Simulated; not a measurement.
Method: DFT PBE, scalar-relativistic, plane waves, PAW. Settings: cutoff 420 eV, Γ-centred meshes spaced at most about 0.3 Å⁻¹ (2π included), Gaussian smearing. No spin polarisation.

Each guess is relaxed in cell and atoms at zero pressure, on a coarse mesh first where it starts far from rest and then on a converged one. The steps can't lower the symmetry of the start, but it can rise. Energies are static (0 K, no zero-point motion).

Two unrelaxed guesses for TiSn₂O₆:

A. (collinear spin from parallel moments)

```xyz
9
Lattice="4.3221 -2.4954 0.0000 4.3221 2.4954 0.0000 0.0000 0.0000 5.7850" Properties=species:S:1:pos:R:3 pbc="T T T"
Ti    4.3221    0.2346    0.0000
Sn    1.9579    1.1304    1.9283
Sn    2.3642   -1.3650    3.8567
O     5.6317    1.2153    5.1004
O     4.7760   -0.7212    1.2438
O     6.8808   -0.4941    3.1721
O     1.7634   -0.4941    2.6129
O     3.0125    1.2153    0.6845
O     3.8683   -0.7212    4.5412
```

B. (collinear spin from parallel moments)

```xyz
9
Lattice="7.6567 -1.6033 0.0000 7.6567 1.6033 0.0000 -0.1739 0.0000 5.0826" Properties=species:S:1:pos:R:3 pbc="T T T"
Ti   -0.0869    0.0000    2.5413
Sn    5.0713    0.0000    4.9804
Sn   10.0681    0.0000    0.1022
O     6.5647    0.0000    3.4819
O    11.7263    0.0000    4.0527
O     1.3546    0.0000    4.1094
O    13.7848    0.0000    0.9732
O     3.4132    0.0000    1.0299
O     8.5747    0.0000    1.6007
```

Question: Which guess leads to the lower structure, and by how much?

Answer: B ends lower, by 152 meV/atom. A: C2 at 13.9 Å³/atom → C2 at 19.2 Å³/atom; B: C2/m at 13.9 Å³/atom → C2/m at 12.5 Å³/atom. Counting O atoms around Sn and Ti (those within 1.25 times the shortest such distance or 1.15 times the sum of covalent radii, 1.27 where that leaves under three), the end of A has Ti 4, Sn 4 and the end of B has Ti 6, Sn 6. End of A. Conventional cell: a = 9.929 Å, b = 5.499 Å, c = 6.316 Å, β = 91.3°. Around Ti lie 4 O at 1.82 Å; Sn has 4 O at 1.96–1.97 Å; O on its first site is surrounded by 1 Ti at 1.82 Å and 1 Sn at 1.96 Å; 2 more sites not described. End of B. Conventional cell: a = 14.939 Å, b = 3.136 Å, c = 4.827 Å, β = 92.7°. Around Ti lie 6 O at 1.98–2.00 Å; around Sn lie 6 O at 2.08–2.16 Å; O on its first site is surrounded by 2 Ti at 2.00 Å and 1 Sn at 2.10 Å; 2 more sites not described.

Cells without such a test can be saddle points. Shaken at random and relaxed again, the end of A came back. Neither end is the lowest form computed: that has space group C2 (No. 5) and lies 4 meV/atom below the better end. Some structure types and database cells were kept out of the candidates from the start, so a known form may be missing.
